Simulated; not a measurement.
An input:

```yaml
crystal:
  lattice:
    - [0.0, 2.2157649465, 2.2157649465]
    - [2.2157649465, 0.0, 2.2157649465]
    - [2.2157649465, 2.2157649465, 0.0]
  atoms:
    - { symbol: Cd, position: [0.0, 0.0, 0.0] }
hamiltonian:
  xc: r2scan
  pseudopotentials:
    kind: paw
    paw:
      Cd: "pseudopotentials/Cd.paw"
basis:
  ecutwfc: 500
  fft_grid_basis: typed
kpoints:
  mp_grid: { grid: [20, 20, 20], shift: [0, 0, 0] }
magnetization:
  spin_polarized: false
scf:
  occupations: { method: fermi_dirac, width: 0.1 }
output:
  write_density: true
  write_potential: true
  elf: true
  volumetric_format: npy
```

Output

```
Engine: dft, x86_64-unknown-linux-gnu
Pseudopotentials: kind: paw
Pseudopotential: Cd, paw, valence charge 20, recommended cutoff 500 eV (meta_gga) 
Functional definition: r2SCAN
  parameter k0 = 0.174
  parameter k1 = 0.065
  parameter a1 = 4.9479
  exchange = r2scan_x(k0 = k0, k1 = k1, a1 = a1)
  correlation = r2scan_c
Crystal: 1 atoms, lattice volume = 21.757 Å³
Basis set: ecut = 500 eV, 537 PW (Γ), exchange–correlation on 96×96×96 points (64 copies of the dense FFT grid, shifted against one another)
Bands: 14, of which v1, the nominal top of the filled ones, is band 10 counted from 1 (9 counted from 0)
Symmetry: 48 space group operations
Space group: Fm-3m (ITA 225), of the structure as read, at distance tolerance 2.8e-5 Å
k-points: 256 of 8000
Non-local potential: Cd, projectors of the file, l = 0: 3, l = 1: 2, l = 2: 2, l = 3: 1
PAW form: soft (Blöchl's): semilocal exchange-correlation on the pseudo side does not see the compensation charge
PAW frozen core: Cd, regenerated for the run's functional (the file was generated under x = pbe(κ = 0.804, μ = 0.2195149727645171), c = pbe(β = 0.06672455060314922))
PAW one-centre angular grid: Cd, 590 points (default); XC on 160 Gauss nodes
Initial density: superposition of atomic densities (neutral atoms: chi_scale 0, normalization atom), corrected by the library's trained network
Initial wavefunctions: pseudopotential atomic-orbital guess
Functional: x = r2scan, c = r2scan; τ floored in thin density (d = 2e-4 eV/Å³)
SCF iter   1: F=—  HF=-8268.160284 eV  |F-HF|=—  |Δ(HF+E_count)|=         —  Δρ=6.20e-3  dr2=4.59e-3  dr2_τ=5.94e-3  ethr=1.77e-3  ⟨swp⟩=5.0  Hψ=18373  notcnv=0
SCF iter   2: F=—  HF=-8268.162971 eV  |F-HF|=—  |Δ(HF+E_count)|=   2.69e-3  Δρ=3.66e-3  dr2=1.58e-3  dr2_τ=2.40e-4  ethr=2.29e-5  ⟨swp⟩=2.0  Hψ=6837  notcnv=0
SCF iter   3: F=—  HF=-8268.162894 eV  |F-HF|=—  |Δ(HF+E_count)|=   7.66e-5  Δρ=2.77e-4  dr2=6.00e-6  dr2_τ=8.62e-7  ethr=7.92e-6  ⟨swp⟩=2.4  Hψ=5490  notcnv=0
SCF iter   4: F=—  HF=-8268.162917 eV  |F-HF|=—  |Δ(HF+E_count)|=   2.29e-5  Δρ=4.38e-5  dr2=2.71e-7  dr2_τ=4.22e-8  ethr=3.00e-8  ⟨swp⟩=2.0  Hψ=6180  notcnv=0
SCF iter   5: F=—  HF=-8268.162919 eV  |F-HF|=—  |Δ(HF+E_count)|=   1.33e-6  Δρ=3.22e-5  dr2=1.65e-7  dr2_τ=4.47e-9  ethr=1.35e-9  ⟨swp⟩=2.0  Hψ=6180  notcnv=0
SCF iter   6: F=-8268.162919 eV  HF=-8268.162919 eV  |F-HF|=1.46e-8  |Δ(HF+E_count)|=   3.95e-8  Δρ=4.41e-6  dr2=3.43e-9  dr2_τ=1.03e-10  ethr=5.00e-10  ⟨swp⟩=1.2  Hψ=10410  notcnv=0
SCF 1 converged in 6 iterations: F = -8268.162919 eV  dr2 = 3.43e-9
SCF converged after 6 iterations
Free energy (F): -8268.162919 eV
Harris-Foulkes:  -8268.162919 eV  (|F-HF|=1.46e-8)
Internal energy: -8268.152831 eV  (E = F + TS)
E sigma→0 (E₀):  -8268.157875 eV
Entropy (-TS):   -0.010088 eV (-10.088 meV/atom)
Fermi energy:    14.475823 eV
--- Per-component energies (eV) ---
  E_band       = -420.614999
  E_kinetic    = 505.480047
  E_local      = -2935.169214  (includes V_loc(G=0)·N_el)
  E_nonlocal   = 32.846172
  E_hartree    = 1382.173590
  E_xc         = -168.843526
  E_vxc        = -247.005940  (∫ρ·V_xc dr)
  E_paw        = -4104.499682  (= ΣΔE_a)
  E_vpaw       = -558.728646  (= ΣTr[D̂ρ^β])
  E_aug_tail   = 0.000006  (compensation charges beyond the density's cutoff)
  E_vtau       = 17.616116  (kinetic-family band-sum trace: ∫τ·v_τ [+ j·A + Jᵃ·Aᵃ] dr)
  E_ewald      = -2979.575453
  E_core_change = -0.564771  (= ΣΔE_core)
  E_smearing   = -0.010088  (= −TS)
  E_closure    = -0.000000  (closes the sum)
  Σ components = -8268.162919   (vs F -8268.162919, Δ=0.00e0)
--- Band table (eV; the first three rows and the last of 256) ---
  k-point 0: bands = ["-91.5357", "-51.6508", "-51.6508", "-51.6508", "4.8347", "4.8347", "4.8347", "5.2975", "5.2975", "5.3013", "28.0883", "29.8626", "29.8626", "29.8626"]
  k-point 1: bands = ["-91.5356", "-51.6517", "-51.6509", "-51.6509", "4.8276", "4.8457", "4.8457", "5.2946", "5.2946", "5.3694", "27.9187", "29.1323", "29.7785", "29.7785"]
  k-point 2: bands = ["-91.5354", "-51.6544", "-51.6514", "-51.6514", "4.7983", "4.8751", "4.8751", "5.2892", "5.2892", "5.5829", "26.7224", "28.6010", "29.5579", "29.5579"]
  k-point 255: bands = ["-91.5319", "-51.6762", "-51.6762", "-51.6658", "4.5986", "4.8296", "4.8296", "5.3615", "5.7819", "16.5761", "16.5761", "16.7528", "18.4651", "32.6921"]
```

Command:

```sh
dft run input.yaml --threads 1 --pin off --max-ram 3584MiB --backend cpu --events-out ev --progress --plain --runs-dir out
```

On 1 thread of Intel(R) Xeon(R) Platinum 8259CL CPU @ 2.50GHz (Skylake/Cascade Lake) (shared host) this took about 14 s of wall time and 14 s of CPU time.
